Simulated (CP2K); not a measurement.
Runs of CP2K 2026.2 on BiS. All rows change the cell; the cell of one of them follows. It takes space group C2/m (No. 12, monoclinic). The conventional cell has a = 7.413 Å, b = 4.219 Å, c = 4.377 Å, α = 90.00°, β = 124.93°, γ = 90.00°. Around Bi (site symmetry 2/m) lie 6 S at 3.04 Å. Around S (site symmetry 2/m) lie 6 Bi at 3.04 Å. The cell was built by a generator and needn't be a form met in nature.

| cell | gap on the mesh (eV) | pressure (GPa) |
| --- | --- | --- |
| strain_c = 0.04 | none | -2.8 |
| strain_c = 0 | none | (a) |
| strain_c = -0.04 | none | 1.7 |
| strain_c = 0.02 | none | (b) |
| strain_c = 0.06 | none | -3.8 |
| strain_c = -0.02 | none | 0.5 |

Alike in all rows: task band structure; level PBE; potentials or basis POTENTIAL_UZH Bi GTH-PBE-q5, S GTH-PBE-q6; TZVP-MOLOPT-PBE-GTH basis; no spin polarisation; k mesh 8 × 8 × 8; smearing fermi-dirac 0.05 eV.

**Question.** Fill in the values left out.

**Answer.** (a) -0.7; (b) -1.8.

Caveats: spin-orbit coupling is left out, which moves the levels of the heavy elements; the basis of atomic orbitals isn't converged, which shifts pressures, moduli and gaps.

A k mesh can miss the band edges, and the runs leave out spin-orbit coupling on Bi.

A gap of «none» marks a metal or a gap under the smearing width.

Run times: 6 timed runs behind this (PBE band structure; inputs of 2 atoms) needed 24 to 29 s of wall time each (median 28 s), on one thread of Arm Neoverse V1. Launch command: `OMP_NUM_THREADS=1 cp2k.psmp -i bis_bands.inp -o bis_bands.out`. The hosts were shared, so the times are rough.
